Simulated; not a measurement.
Polymorphs of TmPt2

These are results of DFT PBE, scalar-relativistic, plane waves, PAW, and for the lanthanide a 4f-in-core norm-conserving potential, in the program, not measurements. Settings: cutoff 690 eV, Γ-centred meshes spaced at most about 0.3 Å⁻¹, and about 0.25 Å⁻¹ or finer for metals (2π included), Gaussian smearing. No spin polarisation.

The zero of energy is the elements' standard structures at the same level; no fitted shifts are applied.

All energies are static (0 K, no zero-point motion). Only the structures computed here compete, so a lower one can exist. These runs have no spin–orbit coupling, which can matter for Pt.

Invented guesses and database cells were relaxed alike, and ends that match in structure were merged. ΔE counts from the first row. Coordination counts all near atoms (those within 1.25 times the shortest distance at each site; a plus sign parts nearer from farther groups). The ends were matched against large subsets of the Crystallography Open Database and the Materials Project, so a missing match doesn't prove that a structure is unreported.

```json
{"#": "1", "reached from": "a cell as deposited in COD", "type and space group": "cubic Laves (C15), Fd-3m (No. 227)", "atoms": "6", "Å³/atom": "18.6", "coordination": "Tm 16, Pt 6+6", "ΔE (meV/atom)": "0", "gap on mesh (eV)": "0.00", "in databases": "COD"}
{"#": "2", "reached from": "TbCd2 type (P6/mmm)", "type and space group": "P6/mmm (No. 191)", "atoms": "3", "Å³/atom": "20.3", "coordination": "Tm 12+2, Pt 3+6", "ΔE (meV/atom)": "152", "gap on mesh (eV)": "0.00", "in databases": "no match"}
{"#": "3", "reached from": "random cell", "type and space group": "MoSi2 (C11b), I4/mmm (No. 139)", "atoms": "3", "Å³/atom": "18.8", "coordination": "Tm 10+4, Pt 10+4", "ΔE (meV/atom)": "190", "gap on mesh (eV)": "0.00", "in databases": "no match"}
```

The lowest: Space group Fd-3m (No. 227), cubic, a = 7.637 Å. Tm has 12 Pt at 3.17 Å and 4 Tm at 3.31 Å; around Pt lie 6 Pt at 2.70 Å and 6 Tm at 3.17 Å. Its energy over the elements is −1.12 eV/atom. It is a structure that the Crystallography Open Database (COD) lists.

```
Tm Pt
1.0
     0.00000    3.81847    3.81847
     3.81847    0.00000    3.81847
     3.81847    3.81847    0.00000
Tm Pt
2 4
Direct
  0.25000 0.25000 0.25000
  0.00000 0.00000 0.00000
  0.62500 0.62500 0.12500
  0.62500 0.12500 0.62500
  0.62500 0.62500 0.62500
  0.12500 0.62500 0.62500
```

The second: Space group P6/mmm (No. 191), hexagonal, a = 4.428 Å, c = 3.580 Å. Tm is surrounded by 12 Pt at 3.12 Å and 2 Tm at 3.58 Å; around Pt lie 3 Pt at 2.56 Å and 6 Tm at 3.12 Å. Counting all near atoms, the first has Tm 16, Pt 6+6 and the second has Tm 12+2, Pt 3+6. Cells relaxed within their symmetry can be saddle points.

```xyz
3
Lattice="4.4282 0.0000 0.0000 -2.2141 3.8350 0.0000 0.0000 0.0000 3.5801" Properties=species:S:1:pos:R:3 pbc="T T T"
Tm    0.0000    0.0000    0.0000
Pt    0.0000    2.5566    1.7900
Pt    2.2141    1.2783    1.7900
```

Some candidate types were left out of the draw beforehand, so a known form may be missing.

The lanthanide is trivalent by construction, without f bands, f moments or other valences. The reference runs of the other elements, and any phases without the lanthanide, used 420 eV, which shifts energies against them by under 10 meV/atom. The lanthanide's reference is the lowest of its hcp, dhcp and fcc cells.
